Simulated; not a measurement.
Level of theory: DFT PBE, scalar-relativistic, plane waves, PAW. All cells share a 420 eV cutoff and Γ-centred k meshes spaced at most about 0.3 Å⁻¹ (2π included). No spin polarisation in the final relaxations.

All energies are static (0 K, no zero-point motion).

Two relaxed structures of KH:

1.

Space group Fm-3m (No. 225). a = 5.700 Å, b = 5.700 Å, c = 5.700 Å, α = 90.00°, β = 90.00°, γ = 90.00°
```tsv
atom	site	symmetry	x	y	z
K	4b	m-3m	0.5000	0.0000	0.0000
H	4a	m-3m	0.0000	0.0000	0.0000
```

2.

Space group Pm (No. 6). a = 5.714 Å, b = 4.025 Å, c = 7.088 Å, α = 90.00°, β = 113.73°, γ = 90.00°
| atom | site | symmetry | x | y | z |
| --- | --- | --- | --- | --- | --- |
| K | 1b | m | 0.4585 | 0.5000 | 0.4640 |
| K | 1b | m | 0.0927 | 0.5000 | 0.8391 |
| K | 1a | m | 0.7429 | 0.0000 | 0.1273 |
| H | 1b | m | 0.5925 | 0.5000 | 0.8699 |
| H | 1a | m | 0.8672 | 0.0000 | 0.5396 |
| H | 1a | m | 0.2462 | 0.0000 | 0.1602 |

**Question.** Which form is favoured at zero pressure, and by what margin per atom?

**Answer.** Cell 1 is lower, by 53 meV/atom. Cell 1 has the rock salt type, space group Fm-3m (No. 225), 23.2 Å³/atom and a gap of 3.43 eV on its mesh; cell 2 has space group Pm (No. 6), 24.9 Å³/atom and a gap of 3.20 eV. Counting H atoms around K (those within 1.25 times the shortest such distance or 1.15 times the sum of covalent radii; a slash parts the counts of unlike sites), cell 1 has K 6 and cell 2 has K 5/6. The denser one is the lower, and pressure would at first widen the difference. In cell 1, K is surrounded by 6 H at 2.85 Å; around H lie 6 K at 2.85 Å. In cell 2, around K on its first site lie 1 H at 2.66 Å and 4 H at 2.84–2.96 Å; K on its second site has 6 H at 2.77–2.95 Å; around H on its first site lie 4 K at 2.62–2.77 Å and 1 K at 2.95 Å; 3 more sites not described. Both come from invented guesses. The part of the Crystallography Open Database at hand lists KH in space group No. 225; sharing a group (Fm-3m) doesn't make a cell the listed structure.

Kohn–Sham gaps at this level usually fall short of measured ones. With hydrogen, zero-point motion can shift such differences by 10 meV/atom or more. Cells relaxed within their symmetry can be saddle points. The Fm-3m cell of KH came from shaking the Pm one.

Timing: of two of the runs behind this (PBE cell relaxation; inputs of 2 to 6 atoms), the shorter took 2.8 s of wall time and the longer 37 s, on one thread of Arm Neoverse V1. Launch command: `dft run input.yaml --threads 1 --pin off --max-ram 2560MiB --backend cpu --events-out ev --progress --plain --runs-dir out`. The hosts were shared, and the program was a development build.
